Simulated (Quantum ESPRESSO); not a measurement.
The system is ReSe2.

```
Re Se
1.0
     3.28650   -2.01469    0.00000
     3.28650    2.01469    0.00000
    -0.00324    0.00000    4.63466
Re Se
1 2
Cartesian
  0.0000 0.0000 0.0000
  4.5206 0.0000 1.3390
  2.0491 0.0000 3.2957
```

The cell comes from a database or a generator and needn't be the stable form of this composition.

Alike in all runs: program Quantum ESPRESSO 7.5; functional PBE; potentials or basis GBRV 1.5 PBE; cutoff 612 eV; density cutoff 4898 eV; k mesh 6 × 6 × 4; occupations gaussian, width 0.05 eV; hubbard terms Re d U = 6 eV.

**Question.** Only the start or the spin constraint differs. Which run ends lowest in energy?
A. collinear spin, ferromagnetic start of up to 3 μB; state fm; occupations atomic
B. no spin polarisation; state nm; occupations atomic
C. collinear spin, zero start; state nm spin; fixed moment 0; occupations atomic

**Answer.** A.

```csv
start,free energy over the lowest (meV/atom),net moment (μB),site or absolute moments (μB),gap
"collinear spin, zero start; state nm spin; fixed moment 0; occupations atomic",751.5,0.00,absolute 0.00,-
"collinear spin, ferromagnetic start of up to 3 μB; state fm; occupations atomic",0.0,3.01,Re +2.45; Se -0.17,none (metal or under the smearing width)
no spin polarisation; state nm; occupations atomic,751.5,-,-,none (metal or under the smearing width)
```

Allowing spin polarisation gains 751 meV/atom. Runs with fixed or held moments lie higher by the price of the constraint. A still lower state may exist.

Caveats: the cell is far from rest, so the order of the states can change on relaxing; forces of over 1 eV/Å show positions far from the minimum, so gaps and moduli don't describe the material at rest (some runs); U without spin polarisation on a metal has little footing (some runs); the total moment is fixed, so each spin has its own Fermi level (some runs).

Timing: 3 timed runs behind this (PBE+U single point; inputs of 3 atoms) needed 54 s to 1.9 min of wall time each, on 2 MPI ranks of Intel Xeon Platinum 8488C (Sapphire Rapids). The hosts were shared, so the times are rough.
